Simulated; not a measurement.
The elements of this relaxed trial crystal are hidden behind letters.

```
lattice vectors (Å)
   4.1196    0.0000    0.0000
   0.0000    4.3711    0.0000
   0.0000    0.0000   11.2300
fractional positions
X 0.0000 0.0000 0.5000
X 0.0000 0.0000 0.0000
X 0.5000 0.5000 0.0000
X 0.0000 0.5000 0.7330
X 0.0000 0.5000 0.2670
Z 0.5000 0.0000 0.8033
Z 0.5000 0.0000 0.1967
Z 0.5000 0.5000 0.5000
```

All numbers below come from an electronic-structure code, DFT PBE, scalar-relativistic, plane waves, PAW. Cutoff 420 eV, Γ-centred 8×8×4 mesh (8-atom cell), Gaussian smearing of 0.10 eV, no spin polarisation.

```
Space group                              : Pmmm (No. 47)
Conventional cell                        : a = 4.120 Å, b = 4.371 Å, c = 11.230 Å
Volume per atom                          : 25.28 Å³
Density                                  : 4.14 g/cm³
Formation energy                         : −0.37 eV/atom
Gap on the 8×8×4 mesh of the 8-atom cell : 0 eV (a metal)
```

Energies are uncorrected and count from the elements' standard states at the same level.

**Question.** X is an s-block element of period 3 and Z is a p-block element of period 5. Which elements are they?

**Answer.** X = Mg, Z = Te, so the formula is Mg5Te3. Density times volume gives a mean mass of 4.14 × 25.28/1.6605 = 63.0 u per atom, and this set has 63.0 u. Among the elements that the hints allow, noble gases aside, only these give it. Around Mg on a site of symmetry mmm lie 4 Te at 3.00 Å and 4 Mg at 3.41 Å; Mg on a second site of symmetry mmm is surrounded by 4 Mg at 3.00 Å, 4 Te at 3.02 Å and 4 Mg at 3.71 Å; around Te on a site of symmetry mm2 lie 8 Mg at 3.02–3.11 Å; 3 more sites not described.

These runs have no spin–orbit coupling, which can matter for Te. Symmetry constrained the relaxation, so the result can be a saddle point. Another cell of the same search, in R3m, lies 14 meV/atom lower, so this cell isn't the stable form at this level.

Run times: 3 of the runs behind this (PBE cell relaxation; inputs of 8 atoms) took 75 s to 6.5 min of wall time each, on one thread of Intel Xeon Platinum 8259CL (Skylake/Cascade Lake). Launch command: `dft run input.yaml --threads 1 --pin off --max-ram 2560MiB --backend cpu --events-out ev --progress --plain --runs-dir out`. The hosts were shared with other jobs. The program was a development build.
